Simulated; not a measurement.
Method: DFT PBE, scalar-relativistic, plane waves, PAW. All cells share a 420 eV cutoff and Γ-centred k meshes spaced at most about 0.3 Å⁻¹ (about 0.25 or finer for metals, 2π included). No spin polarisation.

Temperature and zero-point effects are left out.

Two forms of Ga2Ge were relaxed alike.

A.

Space group I4/mmm (No. 139). a = 3.637 Å, b = 3.637 Å, c = 8.694 Å, α = 90.00°, β = 90.00°, γ = 90.00°
```
atom  site  symmetry       x       y       z
  Ga    4e       4mm  0.5000  0.5000  0.1648
  Ge    2a     4/mmm  0.0000  0.0000  0.0000
```

B.

Space group Fd-3m:1 (No. 227). a = 7.797 Å, b = 7.797 Å, c = 7.797 Å, α = 90.00°, β = 90.00°, γ = 90.00°
```csv
atom,site,symmetry,x,y,z
Ga,16d,.-3m,0.1250,0.6250,0.1250
Ge,8a,-43m,0.2500,0.2500,0.2500
```

**Question.** Which form is favoured at zero pressure, and by what margin per atom?

**Answer.** A is lower, by 98 meV/atom. A has space group I4/mmm (No. 139), 19.2 Å³/atom and no gap on its mesh; B has the cubic Laves (C15) type, space group Fd-3m (No. 227), 19.7 Å³/atom and no gap. Counting Ge atoms around Ga (those within 1.25 times the shortest such distance or 1.15 times the sum of covalent radii; the shortest distance is added where it is long for a bond), A has Ga 5 from 2.9 Å and B has Ga 6 from 3.2 Å. Even the lower one lies +0.13 eV/atom against the reference forms of the elements (uncorrected), so neither is stable at this level. In A, Ga has 5 Ga at 2.87–2.97 Å, 5 Ge at 2.91–2.94 Å and 4 Ga at 3.64 Å; Ge has 10 Ga at 2.91–2.94 Å and 4 Ge at 3.64 Å. In B, Ga is surrounded by 6 Ga at 2.76 Å and 6 Ge at 3.23 Å; Ge has 12 Ga at 3.23 Å and 4 Ge at 3.38 Å. Both come from invented guesses.

Cells relaxed within their symmetry can be saddle points.
